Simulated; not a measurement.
## H started on an O site in corundum Al2O3, 120 atoms, charge −1

All numbers come from an electronic-structure code (PAW, plane waves, no spin–orbit coupling) at the single k point (¼, ¼, ¼) without its symmetry partners. The atoms were relaxed with PBEsol in a fixed cell; other functionals are single points on those atoms unless said otherwise. The valence top and gap of the host come from its small cell on a dense mesh, with the band extrema sought between the mesh points, lined up by the mean potential, PBEsol gap 6.03 eV, HSE06 gap 7.99 eV. The charge correction uses an assumed dielectric constant of 10.

Relaxed structure:

```
Al O H
1.0
     9.54786    0.00000    0.00000
    -4.77393    8.26869    0.00000
     0.00000    0.00000   13.01358
Al O H
48 71 1
Direct
  0.33344 0.16623 0.18505
  0.33472 0.66696 0.18591
  0.83390 0.16452 0.18453
  0.83495 0.66647 0.18490
  0.16721 0.33444 0.01823
  0.16593 0.83455 0.01787
  0.66648 0.33445 0.01831
  0.66525 0.83364 0.02163
  0.16776 0.33084 0.31529
  0.16708 0.83220 0.31452
  0.67122 0.33432 0.30914
  0.66722 0.83211 0.31566
  0.16889 0.33456 0.51997
  0.16369 0.83248 0.51888
  0.67044 0.32068 0.50889
  0.66684 0.82869 0.52092
  0.00074 0.99744 0.35257
  0.00641 0.49883 0.34811
  0.49984 0.99726 0.35125
  0.50053 0.49709 0.35281
  0.00041 0.99999 0.14821
  0.00018 0.49960 0.14583
  0.50034 0.00117 0.14775
  0.50001 0.50011 0.14830
  0.00078 0.99911 0.64830
  0.99535 0.50115 0.64701
  0.49919 0.00032 0.64780
  0.51183 0.50964 0.64705
  0.99856 0.00144 0.85223
  0.99826 0.50101 0.85088
  0.49619 0.00206 0.85184
  0.50046 0.50617 0.85453
  0.33497 0.17161 0.68595
  0.33157 0.66720 0.68599
  0.83328 0.16757 0.68511
  0.80760 0.66361 0.68856
  0.33504 0.16666 0.48174
  0.33310 0.66746 0.48213
  0.83734 0.16265 0.48120
  0.83337 0.65281 0.47907
  0.33286 0.16826 0.98094
  0.33044 0.66810 0.98239
  0.83378 0.16912 0.98116
  0.83221 0.66912 0.98099
  0.16707 0.33578 0.81403
  0.16265 0.83407 0.81296
  0.66497 0.33512 0.81419
  0.66561 0.84416 0.82078
  0.15365 0.99944 0.24993
  0.15502 0.49856 0.24931
  0.65332 0.99843 0.24957
  0.65299 0.49957 0.24796
  0.33265 0.01391 0.08343
  0.33239 0.51387 0.08497
  0.83311 0.01491 0.08485
  0.83379 0.51452 0.08293
  0.00086 0.15157 0.24982
  0.00445 0.65398 0.24631
  0.50128 0.15213 0.24849
  0.50071 0.65204 0.25099
  0.34741 0.34616 0.24998
  0.34747 0.84681 0.25007
  0.84962 0.34477 0.24520
  0.84737 0.84541 0.25051
  0.18006 0.16683 0.08345
  0.18052 0.66739 0.08269
  0.68058 0.16744 0.08300
  0.68057 0.66744 0.08476
  0.18177 0.01449 0.58333
  0.17766 0.51350 0.58326
  0.68026 0.01251 0.58314
  0.16758 0.17862 0.41647
  0.16853 0.67970 0.41506
  0.67038 0.17563 0.41336
  0.66635 0.67425 0.41922
  0.01572 0.33098 0.41524
  0.01363 0.82983 0.41536
  0.51380 0.32785 0.41230
  0.51477 0.83172 0.41595
  0.01367 0.18246 0.91671
  0.01193 0.68175 0.91633
  0.51291 0.18067 0.91816
  0.51016 0.68382 0.92347
  0.99938 0.34840 0.74982
  0.99523 0.84692 0.75028
  0.49451 0.34387 0.75685
  0.49717 0.84991 0.75178
  0.48560 0.31953 0.08376
  0.48554 0.82092 0.08561
  0.98729 0.31989 0.08206
  0.98679 0.82028 0.08377
  0.48914 0.16807 0.58210
  0.47998 0.67288 0.58405
  0.98820 0.16647 0.58323
  0.98198 0.66293 0.58000
  0.33512 0.32018 0.58314
  0.33008 0.82148 0.58356
  0.83569 0.31580 0.58131
  0.83783 0.82557 0.58142
  0.32066 0.48546 0.41724
  0.32049 0.98574 0.41613
  0.82718 0.48368 0.40215
  0.82003 0.98312 0.41578
  0.31867 0.33605 0.91847
  0.31722 0.83471 0.91702
  0.81900 0.33444 0.91663
  0.82274 0.84233 0.92353
  0.34509 0.00181 0.74994
  0.34721 0.50297 0.75117
  0.84634 0.00372 0.75191
  0.84447 0.49945 0.74930
  0.15222 0.15432 0.75013
  0.15068 0.65433 0.74948
  0.65197 0.15415 0.74980
  0.65574 0.66804 0.77287
  0.16525 0.48810 0.91669
  0.16599 0.98805 0.91656
  0.66557 0.48633 0.91968
  0.66417 0.99003 0.91857
  0.70405 0.48814 0.54817
```

Chemical potentials μ are those of reference phases of the elements at zero temperature by the same functional (the usual solids, diamond for C, grey Sn, and the molecules H2, N2, O2, F2, Cl2, Br2 and S8).

| functional | E(defect) − E(host) − Σ nμ + q·E_VBM (eV) | monopole (eV) | alignment (eV) | formation energy at E_F = VBM (eV) | moment (μB) | wall time, shared host |
| --- | --- | --- | --- | --- | --- | --- |
| PBEsol | 13.75 | 0.19 | 0.07 | 14.01 | 0 (no spin) | 9.3 s on NVIDIA GB200 (relaxation) |
| HSE06 | 15.25 | 0.19 | 0.08 | 15.52 | 0 (no spin) | 23 s on NVIDIA GB200 |

HSE06 one-electron levels near the gap (the ten most localised at most), from the host's valence top, not corrected for the charge's images:

| level (eV) | spin | filling | atoms sharing it | element of the atom with most weight |
| --- | --- | --- | --- | --- |
| 5.86 | both | 2.00 | 6.8 | Al |

All elements are taken at their own reference at once; growth conditions shift these energies, within the limits that competing phases set.

One k point and a cell of this size can leave errors of several tenths of an eV in such numbers.
